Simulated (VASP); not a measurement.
Wanted: the native input for a VASP 6.6.1 run.

```yaml
Task: band structure
Functional: PBE
Potentials_or_basis: VASP PAW PBE potentials, release 64 (Zn, Sn_d, N)
Cutoff: 520 eV
k_mesh: 7 × 4 × 4
Occupations: gaussian, width 0.1 eV
Spin: spin-orbit coupling, no magnetisation
Further_INCAR_settings: ALGO = Normal; EDIFF = 1e-06; NBANDS = 90
```

The structure of ZnSnN2 lies in POSCAR:

```
ZnSnN2
1.0
    3.4090800000      0.0000000000      0.0000000000
    0.0000000000      5.8915800000      0.0000000000
    0.0000000000      0.0000000000      5.5414200000
Zn Sn N
2 2 4
Direct
    0.0000000000      0.1679380000      0.4986160000
    0.0000000000      0.8320620000      0.9986160000
    0.5000000000      0.3286100000      0.9999220000
    0.5000000000      0.6713900000      0.4999220000
    0.0000000000      0.1611040000      0.8732090000
    0.5000000000      0.3337580000      0.3784300000
    0.5000000000      0.6662420000      0.8784300000
    0.0000000000      0.8388960000      0.3732090000
```

The cell was built by a generator and needn't be a form met in nature.

The input as run:

INCAR

```
PREC = Accurate ; ENCUT = 520
EDIFF = 1E-6 ; ISMEAR = 0
SIGMA = 0.1 ; LREAL = F
LASPH = T ; NELM = 100
ALGO = Normal ; ISIF = 2
LWAVE = F ; LCHARG = F
MAGMOM = 0 0 0 0 0 0 0 0 0 0 0 0 0 0 0 0 0 0 0 0 0 0 0 0 ; LORBIT = 11
LSORBIT = T ; GGA_COMPAT = F
GGA = PE ; NBANDS = 90
KPAR = 8
```

KPOINTS

```
regular mesh
0
Gamma
  7 4 4
```

KPOINTS_OPT

```
path GXSYGZURTZ,YT,UX,SR
20
line-mode
reciprocal
 0.0000000000  0.0000000000  0.0000000000  G
-0.5000000000  0.0000000000  0.0000000000  X

-0.5000000000  0.0000000000  0.0000000000  X
-0.5000000000  0.0000000000 -0.5000000000  S

-0.5000000000  0.0000000000 -0.5000000000  S
 0.0000000000  0.0000000000 -0.5000000000  Y

 0.0000000000  0.0000000000 -0.5000000000  Y
 0.0000000000  0.0000000000  0.0000000000  G

 0.0000000000  0.0000000000  0.0000000000  G
 0.0000000000 -0.5000000000  0.0000000000  Z

 0.0000000000 -0.5000000000  0.0000000000  Z
-0.5000000000 -0.5000000000  0.0000000000  U

-0.5000000000 -0.5000000000  0.0000000000  U
-0.5000000000 -0.5000000000 -0.5000000000  R

-0.5000000000 -0.5000000000 -0.5000000000  R
 0.0000000000 -0.5000000000 -0.5000000000  T

 0.0000000000 -0.5000000000 -0.5000000000  T
 0.0000000000 -0.5000000000  0.0000000000  Z

 0.0000000000  0.0000000000 -0.5000000000  Y
 0.0000000000 -0.5000000000 -0.5000000000  T

-0.5000000000 -0.5000000000  0.0000000000  U
-0.5000000000  0.0000000000  0.0000000000  X

-0.5000000000  0.0000000000 -0.5000000000  S
-0.5000000000 -0.5000000000 -0.5000000000  R
```

Potentials or basis: VASP PAW PBE potentials, release 64 (Zn, Sn_d, N).

Run with:

```sh
$ cat potpaw_PBE.64/Zn/POTCAR potpaw_PBE.64/Sn_d/POTCAR potpaw_PBE.64/N/POTCAR > POTCAR
$ mpirun -np 8 vasp_ncl > vasp.out
```

It gave:

```
Pressure                                              : 0.0 GPa
Largest force                                         : 0.003 eV/Å
Valence electrons inside the program's atomic spheres : Zn 10.83; Sn 12.44; N 3.66
```

It took 13 min on 8 MPI ranks on Intel(R) Xeon(R) Platinum 8488C (Sapphire Rapids), on a shared host, peak memory 1.3 GiB a rank.
